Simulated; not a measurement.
# LaMnO3: the cost of one run

Method: DFT PBE+U (U = 3 eV, J = 0.5 eV on Mn d), plane waves, PAW, no spin–orbit coupling unless a run says so.

## Step 1: The structure to begin with

Symmetry: Pm-3m, No. 221, cubic system. Conventional cell: a = 3.880 Å, b = 3.880 Å, c = 3.880 Å, α = 90.00°, β = 90.00°, γ = 90.00°. La (site symmetry m-3m) has 12 O at 2.74 Å as nearest neighbours. Mn (site symmetry m-3m) has 6 O at 1.94 Å as nearest neighbours. Around O (site symmetry 4/mmm) lie 2 Mn at 1.94 Å and 4 La at 2.74 Å.

As a file:

```
La Mn O
1.0
     3.88000    0.00000    0.00000
     0.00000    3.88000    0.00000
     0.00000    0.00000    3.88000
La Mn O
1 1 3
Cartesian
  0.0000 0.0000 0.0000
  1.9400 1.9400 1.9400
  0.0000 1.9400 1.9400
  1.9400 1.9400 0.0000
  1.9400 0.0000 1.9400
```

An earlier series on this cell reached its lowest free state from «total moment held at first, then free, 2.00 μB per cell», perhaps among other starts.

## Step 2: Spin-orbit coupling, direction held

input.yaml reads:

```yaml
crystal:
  lattice:
    - [3.87999841, 0.0, 0.0]
    - [0.0, 3.87999841, 0.0]
    - [0.0, 0.0, 3.87999841]
  atoms:
    - { symbol: La, position: [0.0, 0.0, 0.0] }
    - { symbol: Mn, position: [0.5, 0.5, 0.5], spin: 4.0, spin_axis: [0.0, 0.0, 1.0] }
    - { symbol: O, position: [0.0, 0.5, 0.5] }
    - { symbol: O, position: [0.5, 0.5, 0.0] }
    - { symbol: O, position: [0.5, 0.0, 0.5] }
basis:
  ecutwfc: 420
  ecutrho_ratio: 4
kpoints:
  mp_grid: { grid: [5, 5, 5] }
hamiltonian:
  xc: pbe
  hubbard:
    sites:
      - { site: 1, l: d, u: 3.0, j: 0.5, starting_ns: [{ occupation_matrix: s1 }] }
    occupation_matrices:
      s1:
        spinor_matrix:
          - [[0.02, 0.0], [0.0, 0.0], [0.0, 0.0], [0.0, 0.0], [0.0, 0.0], [0.0, 0.0], [0.0, 0.0], [0.0, 0.0], [0.0, 0.0], [0.0, 0.0]]
          - [[0.0, 0.0], [0.97, 0.0], [0.0, 0.0], [0.0, 0.0], [0.0, 0.0], [0.0, 0.0], [0.0, 0.0], [0.0, 0.0], [0.0, 0.0], [0.0, 0.0]]
          - [[0.0, 0.0], [0.0, 0.0], [0.97, 0.0], [0.0, 0.0], [0.0, 0.0], [0.0, 0.0], [0.0, 0.0], [0.0, 0.0], [0.0, 0.0], [0.0, 0.0]]
          - [[0.0, 0.0], [0.0, 0.0], [0.0, 0.0], [0.97, 0.0], [0.0, 0.0], [0.0, 0.0], [0.0, 0.0], [0.0, 0.0], [0.0, 0.0], [0.0, 0.0]]
          - [[0.0, 0.0], [0.0, 0.0], [0.0, 0.0], [0.0, 0.0], [0.97, 0.0], [0.0, 0.0], [0.0, 0.0], [0.0, 0.0], [0.0, 0.0], [0.0, 0.0]]
          - [[0.0, 0.0], [0.0, 0.0], [0.0, 0.0], [0.0, 0.0], [0.0, 0.0], [0.02, 0.0], [0.0, 0.0], [0.0, 0.0], [0.0, 0.0], [0.0, 0.0]]
          - [[0.0, 0.0], [0.0, 0.0], [0.0, 0.0], [0.0, 0.0], [0.0, 0.0], [0.0, 0.0], [0.02, 0.0], [0.0, 0.0], [0.0, 0.0], [0.0, 0.0]]
          - [[0.0, 0.0], [0.0, 0.0], [0.0, 0.0], [0.0, 0.0], [0.0, 0.0], [0.0, 0.0], [0.0, 0.0], [0.02, 0.0], [0.0, 0.0], [0.0, 0.0]]
          - [[0.0, 0.0], [0.0, 0.0], [0.0, 0.0], [0.0, 0.0], [0.0, 0.0], [0.0, 0.0], [0.0, 0.0], [0.0, 0.0], [0.02, 0.0], [0.0, 0.0]]
          - [[0.0, 0.0], [0.0, 0.0], [0.0, 0.0], [0.0, 0.0], [0.0, 0.0], [0.0, 0.0], [0.0, 0.0], [0.0, 0.0], [0.0, 0.0], [0.02, 0.0]]
    ns_hold: { iters: 8 }
scf:
  occupations: { method: gaussian, width: 0.05 }
  lower_state_search: "off"
  max_iter: 150
output:
  forces: true
  stress: true
  eigenvalues: true
  populations: true
  hubbard: { sites: [{ site: 1, l: d }] }
magnetization:
  noncollinear: true
  spin_orbit: true
  spin_locking: { lock_directions: true }
```

The typed matrices put 0.97 on the chosen orbitals and 0.02 on the others, and are held for 8 cycles. The lock stays on to the end, so the result is a constrained state. This run includes spin–orbit coupling.

Launch:

```sh
dft run input.yaml --threads 4 --pin off --max-ram 6144MiB --backend cpu --events-out ev --progress --plain --runs-dir out
```

Q: Estimate wall time and peak memory on 4 threads of AMD EPYC 7B13 (Zen 3), shared host.

About 17 s, with a peak of 0.9 GiB.
